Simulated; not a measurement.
Method: DFT PBE, scalar-relativistic, plane waves, PAW. Settings: cutoff 420 eV, Γ-centred meshes spaced at most about 0.3 Å⁻¹, and about 0.25 Å⁻¹ or finer for metals (2π included), Gaussian smearing. Spin is collinear.

All energies are static (0 K, no zero-point motion).

Two relaxed structures of YMnC6N6:

1. (parallel moments up to 1.6 μB)

```cif
data_structure
_symmetry_space_group_name_H-M 'Fm-3m'
_symmetry_Int_Tables_number 225
_cell_length_a 11.1985
_cell_length_b 11.1985
_cell_length_c 11.1985
_cell_angle_alpha 90.000
_cell_angle_beta 90.000
_cell_angle_gamma 90.000
_cell_volume 1404.36
loop_
_atom_site_label
_atom_site_type_symbol
_atom_site_symmetry_multiplicity
_atom_site_Wyckoff_symbol
_atom_site_fract_x
_atom_site_fract_y
_atom_site_fract_z
_atom_site_occupancy
Y1 Y 4 a 0.00000 0.00000 0.00000 1
Mn1 Mn 4 b 0.50000 0.00000 0.00000 1
C1 C 24 e 0.22361 0.00000 0.00000 1
N1 N 24 e 0.32794 0.00000 0.00000 1
```

2. (parallel moments up to 1.6 μB)

```cif
data_structure
_symmetry_space_group_name_H-M 'Fm-3m'
_symmetry_Int_Tables_number 225
_cell_length_a 10.9722
_cell_length_b 10.9722
_cell_length_c 10.9722
_cell_angle_alpha 90.000
_cell_angle_beta 90.000
_cell_angle_gamma 90.000
_cell_volume 1320.94
loop_
_atom_site_label
_atom_site_type_symbol
_atom_site_symmetry_multiplicity
_atom_site_Wyckoff_symbol
_atom_site_fract_x
_atom_site_fract_y
_atom_site_fract_z
_atom_site_occupancy
Y1 Y 4 b 0.50000 0.00000 0.00000 1
Mn1 Mn 4 a 0.00000 0.00000 0.00000 1
C1 C 24 e 0.17803 0.00000 0.00000 1
N1 N 24 e 0.28469 0.00000 0.00000 1
```

**Question.** Which arrangement of the elements on these sites is preferred, and by what margin?

**Answer.** Cell 2 is lower, by 214 meV/atom. The two share one framework of sites and differ in which element sits where. Cell 1 has space group Fm-3m (No. 225), 25.1 Å³/atom and no gap on its mesh; cell 2 has space group Fm-3m (No. 225), 23.6 Å³/atom and no gap. The shortest distance is 1.17 Å (C–N) in cell 1 and 1.17 Å (C–N) in cell 2. The denser one is the lower, and pressure would at first widen the difference. In cell 1, around Y lie 6 C at 2.50 Å; Mn has 6 N at 1.93 Å; around C lie 1 N at 1.17 Å and 1 Y at 2.50 Å; N has 1 C at 1.17 Å and 1 Mn at 1.93 Å. In cell 2, Y has 6 N at 2.36 Å; around Mn lie 6 C at 1.95 Å; around C lie 1 N at 1.17 Å and 1 Mn at 1.95 Å; N has 1 C at 1.17 Å and 1 Y at 2.36 Å. Both come from invented guesses.

In such compounds of Mn a zero gap at this level may well be an artefact, since no Hubbard U is applied. Another magnetic order may lie lower. Cells relaxed within their symmetry can be saddle points.
